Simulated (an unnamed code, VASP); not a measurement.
## Ni: VASP beside the unnamed code

```
Ni
1.0
     0.00000    1.82019    1.82019
     1.82019    0.00000    1.82019
     1.82019    1.82019    0.00000
Ni
1
Direct
  0.00000 0.00000 0.00000
```

Alike in both runs: task single point; functional RPBE; k mesh 25 × 25 × 25; occupations fermi-dirac, width 0.1 eV; no spin polarisation.

|  | VASP | unnamed code |
| --- | --- | --- |
| version | VASP 6.6.1 | unnamed code |
| potentials or method | VASP PAW PBE potentials, release 64 (Ni) | plane waves (420 eV) with PAW, scalar-relativistic |
| plane-wave cutoff (eV) | 520 | 420 |
| valence electrons in the cell | 10 | 18 |

The unnamed code gave:

| Property | Result |
| --- | --- |
| pressure (GPa) | -11.5 |

Problem. What did VASP give for the same quantities?

Solution. Pressure (GPa): -11.1.

The two sets of potentials don't hold the same shells in valence.

Caveats: the PAW data sets were made with another functional, which shifts forces and pressure a little (VASP); the run has no spin polarisation. Spin polarisation is off, so any magnetic state and its effect on volume and gap are missing.
